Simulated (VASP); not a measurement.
Here is a VASP 6.6.1 calculation.

Contents of INCAR:

```
SYSTEM = BaO
ALGO = Normal
DIPOL = 0.5 0.5 0.500
EDIFF = 1E-6
ENCUT = 520
GGA = PE
IDIPOL = 3
ISIF = 2
ISMEAR = 0
KPAR = 2
LASPH = .True.
LCHARG = .True.
LDIPOL = .True.
LREAL = .False.
LVACPOTAV = .True.
LVHAR = .True.
LWAVE = .False.
NELM = 60
PREC = Accurate
SIGMA = 0.03
```

The input KPOINTS:

```
k-points
0
Gamma
  7 7 1
  0 0 0
```

Contents of POSCAR:

```
BaO                                     
1.0
    3.9032294000      0.0000000000      0.0000000000
    0.0000000000      3.9032294000      0.0000000000
    0.0000000000      0.0000000000     22.2800000000
  Ba              O             
     4     4
Direct
     0.0000000000000000    0.0000000000000000    0.3094987005398938
     0.5000000000000000    0.5000000000000000    0.4349103230282000
     1.0000000000000000    0.0000000000000000    0.5650896769717997
     0.5000000000000000    0.5000000000000000    0.6905012994601062
     0.5000000000000000    0.5000000000000000    0.3171367347547839
     0.0000000000000000    0.0000000000000000    0.4290476348803874
     0.5000000000000000    0.5000000000000000    0.5709523651196126
     0.0000000000000000    0.0000000000000000    0.6828632652452163
```

Potentials or basis: VASP PAW PBE potentials, release 64 (Ba_sv, O).

The run is started by

```sh
$ cat potpaw_PBE.64/Ba_sv/POTCAR potpaw_PBE.64/O/POTCAR > POTCAR
$ mpirun -np 2 vasp_std > vasp.out
```

(1) Estimate the ionisation potential of the upper face.

(2) Estimate the largest force.

(3) Estimate the band gap on the k mesh.

Results:

(1) 2.93 eV.

(2) 0.008 eV/Å.

(3) 1.90 eV, indirect (least direct gap 2.01 eV).

Caveat: spin-orbit coupling is left out, which moves the levels of the heavy elements.

Run time: the VASP run behind this needed 3.7 min of wall time on 2 MPI ranks of Intel Xeon Platinum 8375C (Ice Lake). The host was shared, so the time is rough.
